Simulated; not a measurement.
Suppose Be2TeF takes space group P3m1 (No. 156), with Be on 1a and 1b; Te on 1a; F on 1b. Recipe of this trial structure of Be2TeF: close-packed anion layers stacked AB, with sites between them filled layer by layer (elements of the layers in order: Te F).

Theory: DFT PBE, scalar-relativistic, plane waves, PAW. Cutoff 420 eV, Γ-centred mesh, Gaussian smearing, no spin polarisation.

Formation energies are uncorrected and refer to the elements' standard structures at the same level (F₂ as a molecule).

Task: Give the relaxed lattice parameters and positions.

Result:

Space group P3m1 (No. 156). a = 4.032 Å, b = 4.032 Å, c = 5.308 Å, α = 90.00°, β = 90.00°, γ = 120.00°
```json
{"atom": "Be", "site": "1a", "symmetry": "3m.", "x": "0.0000", "y": "0.0000", "z": "0.4251"}
{"atom": "Be", "site": "1b", "symmetry": "3m.", "x": "0.3333", "y": "0.6667", "z": "0.7743"}
{"atom": "Te", "site": "1a", "symmetry": "3m.", "x": "0.0000", "y": "0.0000", "z": "0.9373"}
{"atom": "F", "site": "1b", "symmetry": "3m.", "x": "0.3333", "y": "0.6667", "z": "0.4840"}
```

Around Be on its first site lie 3 F at 2.35 Å, 2 Te at 2.59–2.72 Å and 3 Be at 2.98 Å; around Be on its second site lie 1 F at 1.54 Å, 3 Te at 2.48 Å and 3 Be at 2.98 Å; Te is surrounded by 5 Be at 2.48–2.72 Å; F is surrounded by 1 Be at 1.54 Å and 3 Be at 2.35 Å. Another local minimum with the same sites may exist.

Task: Where does its energy lie, and is it a metal?

Result: The formation energy is −0.55 eV/atom and the gap on the 15×15×10 mesh of the 4-atom cell is 0 eV (a metal). Whether it is stable depends on the other phases of the system, which aren't compared here.

The last run used Gaussian smearing of 0.10 eV. These runs have no spin–orbit coupling, which can matter for Te. An odd number of electrons in the primitive cell allows no gap without spin; a larger cell or a magnetic state could open one. The cell is a metal run without spin; a magnetic state may lie lower. The reference form of Te is held partly by dispersion forces, which this level lacks. A structure relaxed within its symmetry needn't be a true minimum.

Wall time of the runs with 4 atoms in the input, where recorded: PBE single point, 1.9 s; PBE cell relaxation (2 runs), 41 s to 4.3 min each. They ran on one thread of Intel Xeon Platinum 8488C (Sapphire Rapids). Launch command: `dft run input.yaml --threads 1 --pin off --max-ram 2048MiB --backend cpu --events-out ev --progress --plain --runs-dir out`. Each time covers all that its run computed. The hosts were shared, so the times are rough. The program was a development build.
